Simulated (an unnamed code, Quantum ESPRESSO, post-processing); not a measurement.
# Gate doping of blue phosphorene, 1 layer, part 4 of 7

Aim: where the induced charge goes and how the bands change when blue phosphorene, 1 layer is doped by a gate.

Quantum ESPRESSO 7.5; plane-wave DFT, LDA, GBRV ultrasoft pseudopotentials; geometry by the unnamed code with PAW datasets.

So far. Step 3 (Ground state: neutral sheet, no gate): The run needed 13 iterations to bring the estimated error under 1e-07 Ry. Step 6 (Bands along a path: neutral sheet, no gate): Along this path the valence top lies between K and Γ and the conduction bottom between Γ and M.

**7. SCF with pw.x: charge -0.0373 e against a gate**

gate = .true. adds a charged plate at zgate that balances tot_charge; a barrier (block_1 to block_2, block_height) keeps the electrons off it, and dipfield leaves the far side free of field. Negative tot_charge adds electrons. The total energies that the log prints beside a gate are not used here.

The input, g1.in:

```
&control
  prefix = 'g1'
  outdir = './out'
  pseudo_dir = './pseudo'
  calculation = 'scf'
  tprnfor = .true.
  tefield = .true.
  dipfield = .true.
  gate = .true.
/
&system
  ibrav = 0
  nat = 2
  ntyp = 1
  ecutwfc = 40
  ecutrho = 200
  occupations = 'smearing'
  smearing = 'fd'
  degauss = 0.004
  edir = 3
  emaxpos = 0.23757
  eopreg = 0.01
  eamp = 0.0
  zgate = 0.24957
  block = .true.
  block_1 = 0.163511
  block_2 = 0.335628
  block_height = 2.0
  tot_charge = -0.0373
  nbnd = 11
/
&electrons
  conv_thr = 1e-07
  mixing_beta = 0.4
  electron_maxstep = 120
  mixing_mode = 'local-TF'
  startingpot = 'file'
/
ATOMIC_SPECIES
  P   30.9738  p_lda_v1.5.uspp.F.UPF
CELL_PARAMETERS angstrom
  3.27959953224120 -0.00000000000000 -0.00000000000000
  -1.63979976612060 2.84021650916044 0.00000000000000
  -0.00000000000000 0.00000000000000 23.24000000000000
ATOMIC_POSITIONS crystal
  P   0.666666666667 0.333333333333 0.473281083753
  P   0.333333333333 0.666666666667 0.526718916247
K_POINTS automatic
  12 12 1 0 0 0
```

Run with:

```
$ cp -r out/g0.save out/g1.save
$ OMP_NUM_THREADS=1 mpirun -n 2 pw.x -nk 2 -in g1.in > g1.out
```

Log:

```text
[banner, memory and clock lines left out]
Program PWSCF v.7.5 starts
[citation notice left out]

[...]
Message from routine setup:
[...]
bravais-lattice index     =            0
     lattice parameter (alat)  =       6.1975  a.u.
     unit-cell volume          =    1460.8479 (a.u.)^3
     number of atoms/cell      =            2
     number of atomic types    =            1
     number of electrons       =        10.04
     number of Kohn-Sham states=           11
     kinetic-energy cutoff     =      40.0000  Ry
     charge density cutoff     =     200.0000  Ry
     scf convergence threshold =      1.0E-07
     mixing beta               =       0.4000
     number of iterations used =            8  local-TF  mixing
     Exchange-correlation=  SLA  PZ   NOGX NOGC
                           (   1   1   0   0   0   0   0)

[...]
PseudoPot. # 1 for P  read from file:
     ./pseudo/p_lda_v1.5.uspp.F.UPF
     Pseudo is Ultrasoft + core correction, Zval =  5.0
     Generated by new atomic code, or converted to UPF format
     Using radial grid of  903 points,  6 beta functions with:
                l(1) =   0
                l(2) =   0
                l(3) =   1
                l(4) =   1
                l(5) =   2
                l(6) =   2
     Q(r) pseudized with  8 coefficients,  rinner =    1.300   1.300   1.300
                                                       1.300   1.300

     atomic species   valence    mass     pseudopotential
     P                 5.00    30.97380     P ( 1.00)

      6 Sym. Ops. (no inversion) found

                                    s                        frac. trans.

      isym =  1     identity

 cryst.   s( 1) = (     1          0          0      )
                  (     0          1          0      )
                  (     0          0          1      )

 cart.    s( 1) = (  1.0000000  0.0000000  0.0000000 )
                  (  0.0000000  1.0000000  0.0000000 )
                  (  0.0000000  0.0000000  1.0000000 )

      isym =  2     120 deg rotation - cryst. axis [0,0,1]

 cryst.   s( 2) = (     0          1          0      )
                  (    -1         -1          0      )
                  (     0          0          1      )

 cart.    s( 2) = ( -0.5000000 -0.8660254  0.0000000 )
                  (  0.8660254 -0.5000000  0.0000000 )
                  (  0.0000000  0.0000000  1.0000000 )

      isym =  3     120 deg rotation - cryst. axis [0,0,-1]

 cryst.   s( 3) = (    -1         -1          0      )
                  (     1          0          0      )
                  (     0          0          1      )

 cart.    s( 3) = ( -0.5000000  0.8660254  0.0000000 )
                  ( -0.8660254 -0.5000000  0.0000000 )
                  (  0.0000000  0.0000000  1.0000000 )

      isym =  4     inv. 180 deg rotation - cart. axis [1,0,0]

 cryst.   s( 4) = (    -1          0          0      )
                  (     1          1          0      )
                  (     0          0          1      )

 cart.    s( 4) = ( -1.0000000  0.0000000  0.0000000 )
                  (  0.0000000  1.0000000  0.0000000 )
                  (  0.0000000  0.0000000  1.0000000 )

      isym =  5     inv. 180 deg rotation - cryst. axis [0,1,0]

 cryst.   s( 5) = (     1          1          0      )
                  (     0         -1          0      )
                  (     0          0          1      )

 cart.    s( 5) = (  0.5000000  0.8660254  0.0000000 )
                  (  0.8660254 -0.5000000  0.0000000 )
                  (  0.0000000  0.0000000  1.0000000 )

      isym =  6     inv. 180 deg rotation - cryst. axis [1,1,0]

 cryst.   s( 6) = (     0         -1          0      )
                  (    -1          0          0      )
                  (     0          0          1      )

 cart.    s( 6) = (  0.5000000 -0.8660254  0.0000000 )
                  ( -0.8660254 -0.5000000  0.0000000 )
                  (  0.0000000  0.0000000  1.0000000 )

[...]
number of k points=    19  Fermi-Dirac smearing, width (Ry)=  0.0040
[...]
Dense  grid:    69497 G-vectors     FFT dimensions: (  27,  27, 200)

     Smooth grid:    49989 G-vectors     FFT dimensions: (  25,  25, 180)

     Adding charged plate to compensate the charge of the system - add_gatefield
     see PRB 89, 245406 (2014), works only for 2D systems perpendicular to z
                                i.e. 3rd lattice vector is (0,0,c)

        prefactor of the potential in [Ha a.u.]:    -0.007046
               position of the gate within cell:     0.24957
         ion-gate + gate-gate contribution to the total energy:    -1.153403
                         gate-gate contribution:     0.001924

        Adding potential to prevent charge spilling into region of the gate
        Potential is linearly increased and decreased within the first/last eopreg of block_size
        block_size =  0.17212 in units of unit cell length
        block_height =  2.00000 in Ry

     The initial density is read from file :
     ./out/g1.save/charge-density

     starting charge      10.0000, renormalised to      10.0373

     negative rho (up, down):  2.599E-04 0.000E+00

     Adding external electric field

     Computed dipole along edir(3) :
        Elec. dipole         -0.9198 Ry au,         -2.3379 Debye
        Ion. dipole          -0.9233 Ry au,         -2.3469 Debye
[...]
[...]
------------------
[...]
negative rho (up, down):  4.209E-03 0.000E+00

[...]
Dipole               -0.2714 Ry au,         -0.6899 Debye
[...]
total energy              =     -32.14134264 Ry
     estimated scf accuracy    <       0.00013449 Ry

     iteration #  5     ecut=    40.00 Ry     beta= 0.40
[...]
[...]
------------------
[...]
negative rho (up, down):  3.166E-03 0.000E+00

[...]
Dipole               -0.2542 Ry au,         -0.6460 Debye
[...]
total energy              =     -32.14134768 Ry
     estimated scf accuracy    <       0.00006615 Ry

     iteration #  6     ecut=    40.00 Ry     beta= 0.40
[...]
[...]
------------------
[...]
negative rho (up, down):  1.637E-03 0.000E+00

[...]
Dipole               -0.2641 Ry au,         -0.6714 Debye
[...]
total energy              =     -32.14131338 Ry
     estimated scf accuracy    <       0.00003488 Ry

[...]
iteration #  9     ecut=    40.00 Ry     beta= 0.40
[...]
[...]
------------------
[...]
negative rho (up, down):  6.890E-04 0.000E+00

[...]
Dipole               -0.2865 Ry au,         -0.7283 Debye
[...]
total energy              =     -32.14130219 Ry
     estimated scf accuracy    <       0.00000419 Ry

     iteration # 10     ecut=    40.00 Ry     beta= 0.40
[...]
[...]
------------------
[...]
negative rho (up, down):  3.713E-04 0.000E+00

[...]
Dipole               -0.2878 Ry au,         -0.7316 Debye
[...]
total energy              =     -32.14130157 Ry
     estimated scf accuracy    <       0.00000112 Ry

     iteration # 11     ecut=    40.00 Ry     beta= 0.40
[...]
[...]
------------------
[...]
negative rho (up, down):  3.437E-04 0.000E+00

[...]
Dipole               -0.2880 Ry au,         -0.7320 Debye
[...]
total energy              =     -32.14130181 Ry
     estimated scf accuracy    <       0.00000012 Ry

     iteration # 12     ecut=    40.00 Ry     beta= 0.40
[...]
[...]
------------------
[...]
negative rho (up, down):  2.854E-04 0.000E+00

[...]
Dipole               -0.2886 Ry au,         -0.7336 Debye
[...]
End of self-consistent calculation

          k = 0.0000 0.0000 0.0000 (  6257 PWs)   bands (ev):

   -17.9648 -10.3309  -4.4071  -3.9927  -3.9927  -0.2307  -0.0094  -0.0094
     1.6441   2.3835   2.8683

     occupation numbers
     1.0000   1.0000   1.0000   1.0000   1.0000   0.0000   0.0000   0.0000
     0.0000   0.0000   0.0000

          k = 0.0000 0.0962 0.0000 (  6265 PWs)   bands (ev):

   -17.8531 -10.2547  -4.8870  -4.3370  -4.2408  -0.3527   0.3042   0.6499
     1.7836   2.5119   2.9627

     occupation numbers
     1.0000   1.0000   1.0000   1.0000   1.0000   0.0000   0.0000   0.0000
     0.0000   0.0000   0.0000

[...]
the Fermi energy is    -2.1229 ev

!    total energy              =     -32.14130176 Ry
     estimated scf accuracy    <       0.00000007 Ry
     smearing contrib. (-TS)   =      -0.00037265 Ry
     internal energy E=F+TS    =     -32.14092911 Ry

     The total energy is F=E-TS. E is the sum of the following terms:
     one-electron contribution =    -205.31992114 Ry
     hartree contribution      =     104.18860898 Ry
     xc contribution           =     -11.77336361 Ry
     ewald contribution        =      81.91643344 Ry
     electric field correction =       0.00071667 Ry
     gate field correction     =      -1.15340344 Ry

     convergence has been achieved in  12 iterations

     negative rho (up, down):  2.854E-04 0.000E+00

     Forces acting on atoms (cartesian axes, Ry/au):

     atom    1 type  1   force =    -0.00000000   -0.00000000    0.01441425
     atom    2 type  1   force =     0.00000000    0.00000000   -0.01441425
     The non-local contrib.  to forces
     atom    1 type  1   force =     0.00000000    0.00000000    0.35295557
     atom    2 type  1   force =     0.00000000    0.00000000   -0.36278540
     The ionic contribution  to forces
     atom    1 type  1   force =    -0.00000000    0.00000000   -6.96499127
     atom    2 type  1   force =     0.00000000   -0.00000000    6.96499127
     The local contribution  to forces
     atom    1 type  1   force =    -0.00000000    0.00000000    6.57921995
     atom    2 type  1   force =     0.00000000   -0.00000000   -6.68899236
     The core correction contribution to forces
     atom    1 type  1   force =     0.00000000   -0.00000000   -0.01622202
     atom    2 type  1   force =    -0.00000000    0.00000000    0.01670187
     The Hubbard contrib.    to forces
     atom    1 type  1   force =     0.00000000    0.00000000    0.00000000
     atom    2 type  1   force =     0.00000000    0.00000000    0.00000000
     The SCF correction term to forces
     atom    1 type  1   force =     0.00000000   -0.00000000   -0.00006138
     atom    2 type  1   force =    -0.00000000   -0.00000000   -0.00031299

     Gate contribution to forces:
     atom    1 type  1   force =     0.00000000    0.00000000    0.03893249
     atom    2 type  1   force =     0.00000000    0.00000000    0.03140244

     Total force =     0.020385     Total SCF correction =     0.000319

[...]
```

Read from the output:

| Item | Value |
| --- | --- |
| Fermi energy | -2.123 eV |

The run needed 12 iterations to bring the estimated error under 1e-07 Ry.

**8. Valence density**

The input, g1.rho.in:

```
&inputpp
  prefix = 'g1'
  outdir = './out'
  filplot = 'g1.rho.dat'
  plot_num = 0
/
```

Run with:

```
$ OMP_NUM_THREADS=1 mpirun -n 2 pp.x -in g1.rho.in > g1.rho.out
```

Read from the output:

- electrons by integration: 10.04 e

The density integrates to 10.037 electrons, as the 10.04 of the input ask.

**9. Electrostatic potential**

The potential should show the barrier, the kink at the plate, the step of the dipole correction and a flat far side.

The input, g1.pot.in:

```
&inputpp
  prefix = 'g1'
  outdir = './out'
  filplot = 'g1.pot.dat'
  plot_num = 11
/
```

Run with:

```
$ OMP_NUM_THREADS=1 mpirun -n 2 pp.x -in g1.pot.in > g1.pot.out
```

Log:

```text
[banner, memory and clock lines left out]
Program POST-PROC v.7.5 starts
[citation notice left out]

[...]
./out/g1.save/

[...]
negative rho (up, down):  2.854E-04 0.000E+00

     Adding external electric field

     Computed dipole along edir(3) :
        Dipole               -0.2886 Ry au,         -0.7336 Debye
        Dipole field         -0.0025 Ry au,

        Potential amp.        0.2159 Ry
        Total length         43.4781 bohr

     Calling punch_plot, plot_num =  11

     Adding external electric field

     Computed dipole along edir(3) :
        Dipole               -0.2886 Ry au,         -0.7336 Debye
        Dipole field         -0.0025 Ry au,

        Potential amp.        0.2159 Ry
        Total length         43.4781 bohr

     Writing data to file  g1.pot.dat
     Message from routine chdens:
     namelist plot not found or invalid, exiting
```

Electrostatic potential energy of an electron, with the sawtooth; zero at the Fermi level. The potential energy, planar mean by z:

```csv
z (Å),"potential energy, planar mean (eV)"
0,4.59
1,4.59
2,4.59
3,4.59
4,26.3
5,31.8
6,29.0
7,29.7
8,3.22
9,3.78
10,1.63
11,-14.9
12,-13.7
13,-0.839
14,4.26
15,4.57
16,4.59
17,4.59
18,4.59
19,4.59
20,4.59
21,4.59
22,4.59
23,4.59
```

**10. Induced charge**

Planar mean against z:

```csv
z (Å),planar mean (e/Å³)
5,-9.9e-8
6,-1.6e-6
7,-2.4e-5
8,-1.6e-6
9,0.00102
10,0.00255
11,4.9e-4
12,1.7e-4
13,-2.1e-4
14,-1.2e-5
15,-3.1e-6
16,-5.4e-7
17,-6.1e-8
```

Running integral, electrons below z against z:

z (Å), running integral, electrons below z (e/Å²) and a bar from the least value:
```
        5    0.00000 
        6    0.00000 
        7   -0.00001 
        8   -0.00006 
        9    0.00038 ###
       10    0.00245 #################
       11    0.00352 #########################
       12    0.00429 ##############################
       13    0.00407 ############################
       14    0.00401 ############################
       15    0.00401 ############################
       16    0.00400 ############################
       17    0.00400 ############################
       18    0.00400 ############################
       19    0.00400 ############################
       20    0.00400 ############################
       21    0.00400 ############################
       22    0.00400 ############################
       23    0.00400 ############################
```

**11. Self-consistent run: charge 0.0373 e against a gate**

g2.in is the input of step 7 with these lines changed:

```diff
@@ -1,3 +1,3 @@
 &control
-  prefix = 'g1'
+  prefix = 'g2'
   outdir = './out'
@@ -28,3 +28,3 @@
   block_height = 2.0
-  tot_charge = -0.0373
+  tot_charge = 0.0373
   nbnd = 11
```

Run with:

```
$ cp -r out/g1.save out/g2.save
$ OMP_NUM_THREADS=1 mpirun -n 2 pw.x -nk 2 -in g2.in > g2.out
```

Log:

```text
[banner, memory and clock lines left out]
Program PWSCF v.7.5 starts
[...]
Message from routine setup:
[...]
number of electrons       =         9.96
     number of Kohn-Sham states=           11
     kinetic-energy cutoff     =      40.0000  Ry
     charge density cutoff     =     200.0000  Ry
[...]
number of k points=    19  Fermi-Dirac smearing, width (Ry)=  0.0040
[...]
Dense  grid:    69497 G-vectors     FFT dimensions: (  27,  27, 200)
[...]
The initial density is read from file :
[...]
negative rho (up, down):  2.833E-04 0.000E+00
[...]
Starting wfcs are    8 randomized atomic wfcs +    3 random wfcs
[...]
negative rho (up, down):  6.421E-04 0.000E+00
[...]
estimated scf accuracy    <       0.13199968 Ry
[...]
negative rho (up, down):  2.869E-03 0.000E+00
[...]
estimated scf accuracy    <       0.05553270 Ry
[...]
negative rho (up, down):  3.920E-03 0.000E+00
[...]
estimated scf accuracy    <       0.00410429 Ry
[...]
negative rho (up, down):  3.215E-03 0.000E+00
[...]
estimated scf accuracy    <       0.00070368 Ry
[...]
negative rho (up, down):  1.462E-03 0.000E+00
[...]
estimated scf accuracy    <       0.00044029 Ry
[...]
negative rho (up, down):  1.752E-04 0.000E+00
[...]
estimated scf accuracy    <       0.00024810 Ry
[...]
negative rho (up, down):  1.092E-04 0.000E+00
[...]
estimated scf accuracy    <       0.00022727 Ry
[...]
negative rho (up, down):  1.095E-03 0.000E+00
[...]
estimated scf accuracy    <       0.00032545 Ry
[...]
negative rho (up, down):  1.095E-03 0.000E+00
[...]
estimated scf accuracy    <       0.00002980 Ry
[...]
negative rho (up, down):  5.164E-04 0.000E+00
[...]
estimated scf accuracy    <       0.00001132 Ry
[...]
negative rho (up, down):  3.656E-04 0.000E+00
[...]
estimated scf accuracy    <       0.00000302 Ry
[...]
negative rho (up, down):  3.194E-04 0.000E+00
[...]
estimated scf accuracy    <       0.00000079 Ry
[...]
negative rho (up, down):  3.174E-04 0.000E+00
[...]
Total length         43.4781 bohr
[...]
estimated scf accuracy    <       0.00000015 Ry
[...]
negative rho (up, down):  2.905E-04 0.000E+00
[...]
Computed dipole along edir(3) :
[...]
Dipole                0.2763 Ry au,          0.7024 Debye
        Dipole field          0.0024 Ry au,
        Potential amp.       -0.2067 Ry
        Total length         43.4781 bohr
[...]
the Fermi energy is    -4.2717 ev
!    total energy              =     -30.04923981 Ry
     estimated scf accuracy    <       0.00000008 Ry
     smearing contrib. (-TS)   =      -0.00054087 Ry
     internal energy E=F+TS    =     -30.04869895 Ry
[...]
one-electron contribution =    -204.40303239 Ry
     hartree contribution      =     103.01027773 Ry
     xc contribution           =     -11.73413238 Ry
     ewald contribution        =      81.91643344 Ry
     electric field correction =       0.00065687 Ry
     gate field correction     =       1.16109778 Ry
     convergence has been achieved in  14 iterations
     negative rho (up, down):  2.905E-04 0.000E+00
[...]
Total force =     0.015534     Total SCF correction =     0.000395
[...]
```

This step gave:

| Quantity | Value |
| --- | --- |
| Fermi energy | -4.272 eV |

**12. Density by pp.x**

The input, g2.rho.in:

```
&inputpp
  prefix = 'g2'
  outdir = './out'
  filplot = 'g2.rho.dat'
  plot_num = 0
/
```

Run with:

```
$ OMP_NUM_THREADS=1 mpirun -n 2 pp.x -in g2.rho.in > g2.rho.out
```

Read from the output:

| Property | Result |
| --- | --- |
| electrons by integration | 9.963 e |

(Continued in part 5 of 7.)

[Logs are printed without paths, hosts, clocks, repeated set-up lines and the standing remarks that a program may print on its own settings, such as how far it seeks lower states.]

[Hosts, paths, dates, database ids (printed as entryN), source tags and the programs' standing remarks are cut or masked in the printed files.]

[Maps of the electrostatic potential energy from the unnamed code leave out the sawtooth potential of an applied field or a dipole correction, so their vacuum need not be flat; planar profiles and work functions include it.]
